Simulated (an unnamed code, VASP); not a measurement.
## MgSiN in VASP and in the unnamed code

```
Mg Si N
1.0
     3.38782    0.00000    0.00000
    -1.69391    2.93394    0.00000
     0.00000    0.00000    3.45959
Mg Si N
1 1 1
Direct
  0.00000 0.00000 0.00000
  0.33333 0.66667 0.00000
  0.66667 0.33333 0.50000
```

Change from the starting cell: species swapped into the ErHSe type (P-6m2, No. 187).

Alike in both runs: task relaxation of cell and atoms; functional PBE; k mesh 6 × 6 × 6; occupations gaussian, width 0.1 eV; no spin polarisation.

```csv
,VASP,unnamed code
version,VASP 6.6.1,unnamed code
potentials or method,"VASP PAW PBE potentials, release 64 (Mg, Si, N)","scalar-relativistic, plane waves, PAW"
plane-wave cutoff (eV),600,420
valence electrons in the cell,11,19
```

|  | VASP | unnamed code | unnamed code less VASP |
| --- | --- | --- | --- |
| gap on the k mesh at the Fermi level, each at its own relaxed structure (eV) | none | none | - |
| relaxed volume (Å³/atom) | 14.52 | 14.77 | +0.245 |
| relaxed cell length with the largest relative difference (Å) | 4.281 | 4.311 | +0.0298 |
| energy change over the relaxation (meV/atom) | -1683 | -1672 | +11.3 |

A gap of «none» marks a metal or a gap that the smearing closes. The two sets of potentials don't hold the same shells in valence.

Caveats: the volume moved by over 15 % (VASP).

Cost of the runs:

- unnamed code: 15 s of wall time on 1 thread of an Intel Xeon 6975P-C (Granite Rapids), started by `dft run input.yaml --threads 1 --pin off --max-ram 2560MiB --backend cpu --events-out ev --progress --plain --runs-dir out`.

Each run was timed once on a shared host, so it is rough. The unnamed code's time covers its whole relaxation, of 13 steps. The unnamed code was a development build. These times show the scale of the cost.
